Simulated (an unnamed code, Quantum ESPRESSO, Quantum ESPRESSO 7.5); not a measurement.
**Band line-up of the BeTe/ZnSe(110) superlattice, 5 + 5 layers, a = 5.586 Å**

Wanted: the band alignment of the BeTe/ZnSe(110) superlattice, 5 + 5 layers, a = 5.586 Å.

Program: Quantum ESPRESSO 7.5. Level of theory: plane-wave DFT, LDA, GBRV ultrasoft pseudopotentials (cross-check by the unnamed code with PAW datasets). Results are calculated unless marked as measured.

### 1. Starting point

The cell holds 20 atoms: 5 Be, 5 Te, 5 Zn and 5 Se. Its edges and angles: a = 5.586 Å, b = 3.950 Å, c = 19.749 Å, α = 90.0°, β = 90.0°, γ = 90.0°. Regions: BeTe, 10 atoms (5 Be and 5 Te); ZnSe, 10 atoms (5 Zn and 5 Se). The structure's axis is c.

### 2. The superlattice in the unnamed code, atoms held

The atoms stay on the ideal cubic sites, so that each half of the superlattice is the very crystal whose bulk edges are computed below.

input.yaml reads:

```yaml
crystal:
  lattice:
    - [5.586, 0.0, 0.0]
    - [0.0, 3.9498984797, 0.0]
    - [0.0, 0.0, 19.7494923985]
  atoms:
    - { symbol: Be, position: [0.0, 0.0, 0.0] }
    - { symbol: Te, position: [0.25, 0.5, 0.0] }
    - { symbol: Be, position: [0.5, 0.5, 0.1] }
    - { symbol: Te, position: [0.75, 0.0, 0.1] }
    - { symbol: Be, position: [0.0, 0.0, 0.2] }
    - { symbol: Te, position: [0.25, 0.5, 0.2] }
    - { symbol: Be, position: [0.5, 0.5, 0.3] }
    - { symbol: Te, position: [0.75, 0.0, 0.3] }
    - { symbol: Be, position: [0.0, 0.0, 0.4] }
    - { symbol: Te, position: [0.25, 0.5, 0.4] }
    - { symbol: Zn, position: [0.5, 0.5, 0.5] }
    - { symbol: Se, position: [0.75, 0.0, 0.5] }
    - { symbol: Zn, position: [0.0, 0.0, 0.6] }
    - { symbol: Se, position: [0.25, 0.5, 0.6] }
    - { symbol: Zn, position: [0.5, 0.5, 0.7] }
    - { symbol: Se, position: [0.75, 0.0, 0.7] }
    - { symbol: Zn, position: [0.0, 0.0, 0.8] }
    - { symbol: Se, position: [0.25, 0.5, 0.8] }
    - { symbol: Zn, position: [0.5, 0.5, 0.9] }
    - { symbol: Se, position: [0.75, 0.0, 0.9] }
kpoints:
  mp_grid: { grid: [6, 8, 1] }
hamiltonian:
  xc: lda
scf:
  occupations: { method: fermi_dirac, width: 0.02 }
  convergence: { dr2_threshold: 1.0e-08 }
output:
  eigenvalues: true
  write_potential: true
  write_density: true
  volumetric_format: npy
checkpoint:
  write: relax.run
  compress: false
  write_wavefunctions: false
```

On the command line:

```bash
dft run input.yaml --threads 4 --pin off --max-ram 16384MiB --backend cpu --events-out ev --progress --plain --runs-dir out
```

Numbers of over 12 decimals in the logs are rounded to 6 here.

Log:

```text
Engine: dft, aarch64-unknown-linux-gnu
Pseudopotentials: kind: paw
Pseudopotential: Be, paw, valence charge 2, recommended cutoff 420 eV (normal), Be.paw
Pseudopotential: Te, paw, valence charge 16, recommended cutoff 420 eV (normal), Te.paw
Pseudopotential: Zn, paw, valence charge 12, recommended cutoff 420 eV (normal), Zn.paw
Pseudopotential: Se, paw, valence charge 16, recommended cutoff 420 eV (normal), Se.paw
Functional definition: SPW92
  exchange = slater_x
  correlation = pw_c
Crystal: 20 atoms, lattice volume = 435.755 Å³
Basis set: ecut = 420 eV, 8573 PW (Γ)
Bands: 138, of which v1, the nominal top of the filled ones, is band 115 counted from 1 (114 counted from 0)
Symmetry: 4 space group operations
Space group: Pmm2 (ITA 25), of the structure as read, at distance tolerance 7.6e-5 Å
k-points: 20 of 48 (time reversal used)
Non-local potential: Be, projectors of the file, l = 0: 2, l = 1: 2, l = 2: 1
Non-local potential: Te, projectors of the file, l = 0: 2, l = 1: 2, l = 2: 2, l = 3: 2
Non-local potential: Zn, projectors of the file, l = 0: 2, l = 1: 2, l = 2: 3, l = 3: 1
Non-local potential: Se, projectors of the file, l = 0: 2, l = 1: 2, l = 2: 3, l = 3: 1
PAW form: soft (Blöchl's): semilocal exchange-correlation on the pseudo side does not see the compensation charge
PAW frozen core: Be, regenerated for the run's functional, and the local potential with it (the file was generated under x = pbe(κ = 0.804, μ = 0.219515), c = pbe(β = 0.066725))
PAW frozen core: Te, regenerated for the run's functional, and the local potential with it (the file was generated under x = pbe(κ = 0.804, μ = 0.219515), c = pbe(β = 0.066725))
PAW frozen core: Zn, regenerated for the run's functional, and the local potential with it (the file was generated under x = pbe(κ = 0.804, μ = 0.219515), c = pbe(β = 0.066725))
PAW frozen core: Se, regenerated for the run's functional, and the local potential with it (the file was generated under x = pbe(κ = 0.804, μ = 0.219515), c = pbe(β = 0.066725))
PAW one-centre angular grid: Be, 110 points (default); XC on 64 Gauss nodes
PAW one-centre angular grid: Te, 590 points (default); XC on 64 Gauss nodes
PAW one-centre angular grid: Zn, 590 points (default); XC on 64 Gauss nodes
PAW one-centre angular grid: Se, 590 points (default); XC on 64 Gauss nodes
Initial density: superposition of atomic densities (neutral atoms: chi_scale 0, normalization atom), corrected by the library's trained network
Initial wavefunctions: pseudopotential atomic-orbital guess
Functional: x = slater, c = lda
SCF iter   1: F=—  HF=-77734.683731 eV  |F-HF|=—  |Δ(HF+E_count)|=         —  Δρ=5.05e-3  dr2=8.24e-2  ethr=1.77e-3  ⟨swp⟩=8.8  Hψ=12518  notcnv=0  defer=71
preconditioner: auto → Resta (q_TF=auto, 2.453 Å⁻¹)  ε∞=5.0  [insulator: Δε(μ)=1.887 eV  Ē_g=10.137 eV  σ=0.020 eV  W_gap=1.00  n_scr=112 (ndim 8)  ℏωp=20.3 eV  f_vac=0.040  D(μ)=0.00/eV (n_scr^D=0)  ε∞_Penn≈5.0]
SCF iter   2: F=—  HF=-77734.661356 eV  |F-HF|=—  |Δ(HF+E_count)|=   2.24e-2  Δρ=2.29e-3  dr2=1.65e-2  ethr=3.58e-5  ⟨swp⟩=2.2  Hψ=4425  notcnv=0  defer=345
SCF iter   3: F=—  HF=-77734.658717 eV  |F-HF|=—  |Δ(HF+E_count)|=   2.64e-3  Δρ=1.43e-3  dr2=4.45e-3  ethr=7.16e-6  ⟨swp⟩=2.0  Hψ=3649  notcnv=0  defer=345
SCF iter   4: F=—  HF=-77734.656782 eV  |F-HF|=—  |Δ(HF+E_count)|=   1.94e-3  Δρ=3.03e-4  dr2=3.59e-4  ethr=1.93e-6  ⟨swp⟩=2.0  Hψ=3569  notcnv=0  defer=345
SCF iter   5: F=—  HF=-77734.656769 eV  |F-HF|=—  |Δ(HF+E_count)|=   1.38e-5  Δρ=8.60e-5  dr2=3.95e-5  ethr=1.56e-7  ⟨swp⟩=2.0  Hψ=3615  notcnv=0  defer=345
SCF iter   6: F=—  HF=-77734.656772 eV  |F-HF|=—  |Δ(HF+E_count)|=   3.61e-6  Δρ=3.73e-5  dr2=6.71e-6  ethr=1.72e-8  ⟨swp⟩=2.0  Hψ=3611  notcnv=0  defer=345
SCF iter   7: F=—  HF=-77734.656821 eV  |F-HF|=—  |Δ(HF+E_count)|=   4.85e-5  Δρ=3.46e-5  dr2=3.41e-6  ethr=2.92e-9  ⟨swp⟩=2.0  Hψ=3650  notcnv=0  defer=345
SCF iter   8: F=—  HF=-77734.656819 eV  |F-HF|=—  |Δ(HF+E_count)|=   1.58e-6  Δρ=6.75e-6  dr2=2.51e-7  ethr=1.48e-9  ⟨swp⟩=2.0  Hψ=3514  notcnv=0  defer=345
SCF iter   9: F=—  HF=-77734.656819 eV  |F-HF|=—  |Δ(HF+E_count)|=   5.06e-8  Δρ=1.46e-6  dr2=1.20e-8  ethr=1.09e-10  ⟨swp⟩=2.0  Hψ=4443  notcnv=0  defer=345
SCF iter  10: F=-77734.656819 eV  HF=-77734.656819 eV  |F-HF|=3.06e-10  |Δ(HF+E_count)|=   4.06e-9  Δρ=6.00e-7  dr2=1.71e-9  ethr=4.35e-12  ⟨swp⟩=11.5  Hψ=11931  notcnv=0
SCF 1 converged in 10 iterations: F = -77734.656819 eV  dr2 = 1.71e-9
  greatest PAW one-centre occupation: 1.000 electrons in one spin orbital (limit 2), on the Se atom at site 17 (counted from 0), in its partial waves of l = 2
SCF converged after 10 iterations
Free energy (F): -77734.656819 eV
Harris-Foulkes:  -77734.656819 eV  (|F-HF|=3.06e-10)
Internal energy: -77734.656819 eV  (E = F + TS)
E sigma→0 (E₀):  -77734.656819 eV
Fermi energy:    8.240426 eV
--- Per-component energies (eV) ---
  E_band       = -3234.049794
  E_kinetic    = 2268.541822
  E_local      = -37376.904784  (includes V_loc(G=0)·N_el)
  E_nonlocal   = -1361.135751
  E_hartree    = 18736.325698
  E_xc         = -1914.686850
  E_vxc        = -1391.416477  (∫ρ·V_xc dr)
  E_paw        = -40743.620331  (= ΣΔE_a)
  E_vpaw       = -2845.779824  (= ΣTr[D̂ρ^β])
  E_aug_tail   = -0.005566  (compensation charges beyond the density's cutoff)
  E_ewald      = -17365.588318
  E_core_change = 22.417260  (= ΣΔE_core)
  E_smearing   = -0.000000  (= −TS)
  E_closure    = 0.000000  (closes the sum)
  Σ components = -77734.656819   (vs F -77734.656819, Δ=0.00e0)
--- Band table (eV; the first three rows and the last of 20) ---
  k-point 0: bands = [... 111 lower, 7.1183, 7.2818, 7.2968, 7.3041, 9.1617, 9.4392, 10.0036, 10.0975, ... 19 higher]
  k-point 1: bands = [... 111 lower, 6.5239, 6.5248, 6.9520, 7.2444, 9.7688, 9.8602, 10.7162, 10.7361, ... 19 higher]
  k-point 2: bands = [... 111 lower, 5.9628, 5.9729, 6.1708, 7.0501, 10.0733, 10.1582, 10.2811, 10.5505, ... 19 higher]
  k-point 19: bands = [... 111 lower, 6.1530, 6.1845, 6.2758, 6.3340, 9.9136, 10.0361, 11.1127, 11.2248, ... 19 higher]
```

The job ended after 54 s (4 threads of Arm Neoverse V1, shared host; peak memory 1.9 GiB; 3.6 min of CPU time).

This step gave:

```
free energy         : -77734.6568 eV
Fermi energy        : 8.240 eV
gap by band count   : 1.858 eV
symmetry operations : 4
```

### 3. SCF with pw.x of bulk BeTe

Each bulk is run alone at the common lattice constant, to place its band edges against its own mean potential.

Level of this step: plane-wave DFT, LDA, GBRV ultrasoft pseudopotentials (Quantum ESPRESSO 7.5).

System of this step: BeTe, zinc blende at a = 5.586 Å. The structure is cubic, space group F-43m (No. 216). The conventional cell has a = 5.586 Å, b = 5.586 Å, c = 5.586 Å, α = 90.00°, β = 90.00°, γ = 90.00°. Nearest to Be lie 4 Te at 2.42 Å. Nearest to Te lie 4 Be at 2.42 Å. Farther neighbours and most contacts between anions are not listed.

a.in reads:

```
&control
  prefix = 'a'
  outdir = './out'
  pseudo_dir = './pseudo'
  calculation = 'scf'
  tprnfor = .true.
/
&system
  ibrav = 0
  nat = 4
  ntyp = 2
  ecutwfc = 40
  ecutrho = 200
  occupations = 'smearing'
  smearing = 'fd'
  degauss = 0.002
/
&electrons
  conv_thr = 1e-07
  mixing_beta = 0.5
  electron_maxstep = 120
/
ATOMIC_SPECIES
  Be  9.0122  be_lda_v1.4.uspp.F.UPF
  Te  127.6000  te_lda_v1.uspp.F.UPF
CELL_PARAMETERS angstrom
  5.58600000000000 0.00000000000000 0.00000000000000
  0.00000000000000 3.94989847970805 0.00000000000000
  0.00000000000000 0.00000000000000 3.94989847970805
ATOMIC_POSITIONS crystal
  Be  0.000000000000 0.000000000000 0.000000000000
  Te  0.250000000000 0.500000000000 0.000000000000
  Be  0.500000000000 0.500000000000 0.500000000000
  Te  0.750000000000 0.000000000000 0.500000000000
K_POINTS automatic
  6 8 8 0 0 0
```

On the command line:

```bash
OMP_NUM_THREADS=1 mpirun -n 4 pw.x -nk 4 -in a.in > a.out
```

Log:

```text
Program PWSCF v.7.5 starts
[citation notice left out]

     Parallel version (MPI & OpenMP), running on       4 processor cores
     Number of MPI processes:                 4
     Threads/MPI process:                     1

     MPI processes distributed on     1 nodes
[...]
Current dimensions of program PWSCF are:
     Max number of different atomic species (ntypx) = 10
     Max number of k-points (npk) =  40000
     Max angular momentum in pseudopotentials (lmaxx) =  4
     Found identity + ( -0.5000 -0.5000 -0.5000) symmetry
     This is a supercell, fractional translations are disabled
     Message from routine setup:
     using ibrav=0 with symmetry is DISCOURAGED, use correct ibrav instead

     K-points division:     npool     =       4
     Subspace diagonalization in iterative solution of the eigenvalue problem:
     a serial algorithm will be used

     G-vector sticks info
     --------------------
     sticks:   dense  smooth     PW     G-vecs:    dense   smooth      PW
     Sum        1255    1001    311                28147    20071    3379

     Using Slab Decomposition

     bravais-lattice index     =            0
     lattice parameter (alat)  =      10.5560  a.u.
     unit-cell volume          =     588.1247 (a.u.)^3
     number of atoms/cell      =            4
     number of atomic types    =            2
     number of electrons       =        20.00
     number of Kohn-Sham states=           14
     kinetic-energy cutoff     =      40.0000  Ry
     charge density cutoff     =     200.0000  Ry
     scf convergence threshold =      1.0E-07
     mixing beta               =       0.5000
     number of iterations used =            8  plain     mixing
     Exchange-correlation= SLA  PZ   NOGX NOGC
                           (   1   1   0   0   0   0   0)

     celldm(1)=  10.556010  celldm(2)=   0.000000  celldm(3)=   0.000000
     celldm(4)=   0.000000  celldm(5)=   0.000000  celldm(6)=   0.000000

     crystal axes: (cart. coord. in units of alat)
               a(1) = (   1.000000   0.000000   0.000000 )
               a(2) = (   0.000000   0.707107   0.000000 )
               a(3) = (   0.000000   0.000000   0.707107 )

     reciprocal axes: (cart. coord. in units 2 pi/alat)
               b(1) = (  1.000000  0.000000  0.000000 )
               b(2) = (  0.000000  1.414214  0.000000 )
               b(3) = (  0.000000  0.000000  1.414214 )

     PseudoPot. # 1 for Be read from file:
     ./pseudo/be_lda_v1.4.uspp.F.UPF
     Pseudo is Ultrasoft, Zval =  4.0
     Generated by new atomic code, or converted to UPF format
     Using radial grid of  769 points,  6 beta functions with:
                l(1) =   0
                l(2) =   0
                l(3) =   0
                l(4) =   1
                l(5) =   1
                l(6) =   2
     Q(r) pseudized with 10 coefficients,  rinner =    1.000   1.000   1.000
                                                       1.000   1.000

     PseudoPot. # 2 for Te read from file:
     ./pseudo/te_lda_v1.uspp.F.UPF
     Pseudo is Ultrasoft + core correction, Zval =  6.0
     Generated by new atomic code, or converted to UPF format
     Using radial grid of  891 points,  5 beta functions with:
                l(1) =   0
                l(2) =   0
                l(3) =   1
                l(4) =   1
                l(5) =   2
     Q(r) pseudized with  6 coefficients,  rinner =    1.800   1.800   1.800
                                                       1.800   1.800

     atomic species   valence    mass     pseudopotential
     Be                4.00     9.01220     Be( 1.00)
     Te                6.00   127.60000     Te( 1.00)

      8 Sym. Ops. (no inversion) found

   Cartesian axes

     site n.     atom                  positions (alat units)
         1        Be     tau(   1) = (   0.0000000   0.0000000   0.0000000  )
         2        Te     tau(   2) = (   0.2500000   0.3535534   0.0000000  )
         3        Be     tau(   3) = (   0.5000000   0.3535534   0.3535534  )
         4        Te     tau(   4) = (   0.7500000   0.0000000   0.3535534  )

     number of k points=    60  Fermi-Dirac smearing, width (Ry)=  0.0020
                       cart. coord. in units 2pi/alat
        k(    1) = (   0.0000000   0.0000000   0.0000000), wk =   0.0052083
        k(    2) = (   0.0000000   0.0000000   0.1767767), wk =   0.0208333
        k(    3) = (   0.0000000   0.0000000   0.3535534), wk =   0.0208333
        k(    4) = (   0.0000000   0.0000000   0.5303301), wk =   0.0208333
        k(    5) = (   0.0000000   0.0000000  -0.7071068), wk =   0.0104167
        k(    6) = (   0.0000000   0.1767767   0.1767767), wk =   0.0208333
        k(    7) = (   0.0000000   0.1767767   0.3535534), wk =   0.0416667
        k(    8) = (   0.0000000   0.1767767   0.5303301), wk =   0.0416667
        k(    9) = (   0.0000000   0.1767767  -0.7071068), wk =   0.0208333
        k(   10) = (   0.0000000   0.3535534   0.3535534), wk =   0.0208333
[...]
k(   60) = (  -0.5000000  -0.7071068  -0.7071068), wk =   0.0052083

     Dense  grid:    28147 G-vectors     FFT dimensions: (  48,  36,  36)

     Smooth grid:    20071 G-vectors     FFT dimensions: (  45,  32,  32)

     Initial potential from superposition of free atoms

     starting charge      19.9993, renormalised to      20.0000
     Starting wfcs are   18 randomized atomic wfcs

     Self-consistent Calculation

     iteration #  1     ecut=    40.00 Ry     beta= 0.50
     Davidson diagonalization with overlap
     ethr =  1.00E-02,  avg # of iterations =  2.8

     Threshold (ethr) on eigenvalues was too large:
     Diagonalizing with lowered threshold

     Davidson diagonalization with overlap
     ethr =  3.34E-04,  avg # of iterations =  2.7

     total energy              =    -109.17284019 Ry
     estimated scf accuracy    <       0.07123499 Ry

     iteration #  2     ecut=    40.00 Ry     beta= 0.50
[...]
total energy              =    -109.17429780 Ry
     estimated scf accuracy    <       0.00841824 Ry

     iteration #  3     ecut=    40.00 Ry     beta= 0.50
[...]
total energy              =    -109.17545959 Ry
     estimated scf accuracy    <       0.00046377 Ry

     iteration #  4     ecut=    40.00 Ry     beta= 0.50
[...]
c_bands:  2 eigenvalues not converged
[...]
total energy              =    -109.17555270 Ry
     estimated scf accuracy    <       0.00004145 Ry

     iteration #  5     ecut=    40.00 Ry     beta= 0.50
[...]
total energy              =    -109.17555436 Ry
     estimated scf accuracy    <       0.00007755 Ry

     iteration #  6     ecut=    40.00 Ry     beta= 0.50
[...]
total energy              =    -109.17556716 Ry
     estimated scf accuracy    <       0.00000020 Ry

     iteration #  7     ecut=    40.00 Ry     beta= 0.50
[...]
End of self-consistent calculation

          k = 0.0000 0.0000 0.0000 (  2477 PWs)   bands (ev):

   -93.1477 -93.1475  -7.0468  -5.1663   0.2642   2.7437   2.7437   5.4512
     5.4512   5.4512   7.2287   8.0188   9.0362   9.0362

          k = 0.0000 0.0000 0.1768 (  2509 PWs)   bands (ev):

   -93.1479 -93.1477  -6.9454  -5.1590   0.3691   2.2105   2.8514   4.5733
     5.0395   5.3900   7.5964   8.7182   9.1269   9.1573

          k = 0.0000 0.0000 0.3536 (  2515 PWs)   bands (ev):

   -93.1479 -93.1477  -6.6547  -5.1865   0.6343   1.4308   3.1130   3.1635
     4.1260   5.1746   8.0282   9.3886   9.5265   9.9695

          k = 0.0000 0.0000 0.5303 (  2515 PWs)   bands (ev):

   -93.1479 -93.1478  -6.2215  -5.3640   0.7178   1.4808   1.8459   3.1107
     3.6424   4.7664   8.5688   9.5264  10.1580  10.7185

          k = 0.0000 0.0000-0.7071 (  2528 PWs)   bands (ev):

   -93.1479 -93.1478  -5.7427  -5.7427   1.0058   1.0058   2.1882   2.1882
     4.2149   4.2149   9.1693   9.1694  11.0589  11.0589

          k = 0.0000 0.1768 0.1768 (  2517 PWs)   bands (ev):

   -93.1479 -93.1477  -6.8452  -5.1473   0.4696   2.2376   2.3967   4.3389
     4.7641   4.7642   8.3440   8.6241   9.0308  10.0466

[...]
the Fermi energy is     6.6930 ev

!    total energy              =    -109.17556767 Ry
     estimated scf accuracy    <       0.00000003 Ry
     smearing contrib. (-TS)   =      -0.00000000 Ry
     internal energy E=F+TS    =    -109.17556767 Ry

     The total energy is F=E-TS. E is the sum of the following terms:
     one-electron contribution =     -33.17993060 Ry
     hartree contribution      =      14.97636707 Ry
     xc contribution           =     -38.50791003 Ry
     ewald contribution        =     -52.46409411 Ry

     convergence has been achieved in   7 iterations

     Forces acting on atoms (cartesian axes, Ry/au):

     atom    1 type  1   force =     0.00000000    0.00000000    0.00000000
     atom    2 type  2   force =    -0.00000464    0.00000000    0.00000000
     atom    3 type  1   force =     0.00000000    0.00000000    0.00000000
     atom    4 type  2   force =     0.00000464    0.00000000    0.00000000

     Total force =     0.000007     Total SCF correction =     0.000044
     SCF correction compared to forces is large: reduce conv_thr to get better values

[...]
=------------------------------------------------------------------------------=
   JOB DONE.
=------------------------------------------------------------------------------=
```

This step gave:

* free energy: -1485.4093 eV
* Fermi energy: 6.693 eV

The run needed 7 iterations to bring the estimated error under 1e-07 Ry.

(Part 1 of 7 ends here.)

[Logs are printed without paths, hosts, clocks, repeated set-up lines and the standing remarks that a program may print on its own settings, such as how far it seeks lower states.]

[Hosts, paths, dates, database ids (printed as entryN), source tags and the programs' standing remarks are cut or masked in the printed files.]

[Maps of the electrostatic potential energy from the unnamed code leave out the sawtooth potential of an applied field or a dipole correction, so their vacuum need not be flat; planar profiles and work functions include it.]
